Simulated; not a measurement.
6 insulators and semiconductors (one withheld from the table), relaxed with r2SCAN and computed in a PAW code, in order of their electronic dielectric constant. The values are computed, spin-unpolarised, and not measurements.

| solid | mean ε∞, r2SCAN | gap, r2SCAN (eV) | gap, HSE06 (eV) | gap, PBE0 (eV) | PBE0 − HSE06 (eV) |
| --- | --- | --- | --- | --- | --- |
| Li2O (antifluorite) | 2.7 | 5.77 | 6.65 | 7.39 | +0.74 |
| HgF2 (fluorite) | 3.4 | 1.50 | 2.90 | 3.64 | +0.74 |
| C (lonsdaleite) | 5.7 | 3.60 | 4.38 | 5.13 | +0.75 |
| Be2C (antifluorite) | 6.6 | 1.53 | 1.91 | 2.60 | +0.69 |
| Rh2O3 (corundum) | 14.2 | 0.98 | 2.53 | 3.31 | +0.78 |

Task: BaO (rocksalt) has a = 5.544 Å and an r2SCAN gap of 2.38 eV. Estimate its row.

Result:
```
         solid  mean ε∞, r2SCAN  gap, r2SCAN (eV)  gap, HSE06 (eV)  gap, PBE0 (eV)  PBE0 − HSE06 (eV)
BaO (rocksalt)              3.9              2.38             3.32            4.05              +0.73
```

HSE06 opens the r2SCAN gap by 0.38 to 1.55 eV; the correlation with 1/ε∞ is -0.08, and six solids can't settle a trend.

Spin-orbit coupling is left out; in compounds of Pb, Bi, Tl or Hg it can lower a gap by up to about 1 eV, split its edges or invert the bands.

The meshes of the hybrids are coarse, so their gaps aren't converged to the digits shown.

Time and hardware: 45 timed runs behind this (inputs of 2 to 10 atoms) took 0.44 s to 6.5 min of wall time each (median 9.1 s), on 2 to 4 threads of various AMD EPYC and Arm Neoverse processors (where recorded), plus one NVIDIA H100 GPU for 2 of the runs. Some hosts were shared, so the times are rough. The program was a development build.
